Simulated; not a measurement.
The calculation used an electronic-structure code, DFT PBE, scalar-relativistic, plane waves, PAW. Settings: cutoff 420 eV, Γ-centred meshes spaced at most about 0.3 Å⁻¹, and about 0.25 Å⁻¹ or finer for metals (2π included), Gaussian smearing. No spin polarisation.

All energies are static (0 K, no zero-point motion).

Compare these two cells of MgZn2TeSe2, each relaxed at this level.

A.

```cif
data_structure
_symmetry_space_group_name_H-M 'Cmc2_1'
_symmetry_Int_Tables_number 36
_cell_length_a 12.7747
_cell_length_b 7.3077
_cell_length_c 6.8585
_cell_angle_alpha 90.000
_cell_angle_beta 90.000
_cell_angle_gamma 90.000
_cell_volume 640.27
loop_
_atom_site_label
_atom_site_type_symbol
_atom_site_symmetry_multiplicity
_atom_site_Wyckoff_symbol
_atom_site_fract_x
_atom_site_fract_y
_atom_site_fract_z
_atom_site_occupancy
Mg1 Mg 4 a 0.00000 0.19043 0.02059 1
Zn1 Zn 8 b 0.82349 0.65719 0.98851 1
Te1 Te 4 a 0.00000 0.81518 0.11125 1
Se1 Se 8 b 0.82379 0.34070 0.12407 1
```

B.

```cif
data_structure
_symmetry_space_group_name_H-M 'P-6m2'
_symmetry_Int_Tables_number 187
_cell_length_a 4.1353
_cell_length_b 4.1353
_cell_length_c 10.5892
_cell_angle_alpha 90.000
_cell_angle_beta 90.000
_cell_angle_gamma 120.000
_cell_volume 156.82
loop_
_atom_site_label
_atom_site_type_symbol
_atom_site_symmetry_multiplicity
_atom_site_Wyckoff_symbol
_atom_site_fract_x
_atom_site_fract_y
_atom_site_fract_z
_atom_site_occupancy
Mg1 Mg 1 b 0.00000 0.00000 0.50000 1
Zn1 Zn 2 i 0.66667 0.33333 0.14064 1
Te1 Te 1 c 0.33333 0.66667 0.00000 1
Se1 Se 2 i 0.66667 0.33333 0.64146 1
```

Problem. Which would you expect to be lower, and how large is the difference?

Solution. A is lower, by 249 meV/atom. A has space group Cmc2_1 (No. 36), 26.7 Å³/atom and a gap of 1.61 eV on its mesh; B has space group P-6m2 (No. 187), 26.1 Å³/atom and no gap. Counting Se or Te atoms around Mg and Zn (for each partner element, those within 1.25 times its shortest distance or 1.15 times the sum of covalent radii, where it is the nearest in units of that sum or under 1.3; a plus sign parts groups by distance over the sum of covalent radii), A has Mg 4, Zn 4 and B has Mg 6, Zn 1+3. In A, Mg is surrounded by 2 Se at 2.60 Å and 2 Te at 2.81 Å; around Zn lie 3 Se at 2.49–2.50 Å and 1 Te at 2.67 Å; around Te lie 2 Zn at 2.67 Å and 2 Mg at 2.81 Å; around Se lie 3 Zn at 2.49–2.50 Å and 1 Mg at 2.60 Å. In B, Mg is surrounded by 6 Se at 2.82 Å; Zn is surrounded by 1 Se at 2.31 Å, 3 Te at 2.81 Å and 1 Zn at 2.98 Å; Te has 6 Zn at 2.81 Å; around Se lie 1 Zn at 2.31 Å, 3 Mg at 2.82 Å and 1 Se at 3.00 Å. Both come from invented guesses. The lowest form computed isn't among them: it has space group I-4m2 (No. 119), 26.6 Å³/atom and lies 22 meV/atom below the best shown.

Spin–orbit coupling, which can matter for Te, is left out. Kohn–Sham gaps at this level usually fall short of measured ones. The missing spin–orbit coupling can work the other way here. Cells relaxed within their symmetry can be saddle points. Some types were kept out of the candidates beforehand, so the set may lack a known form.
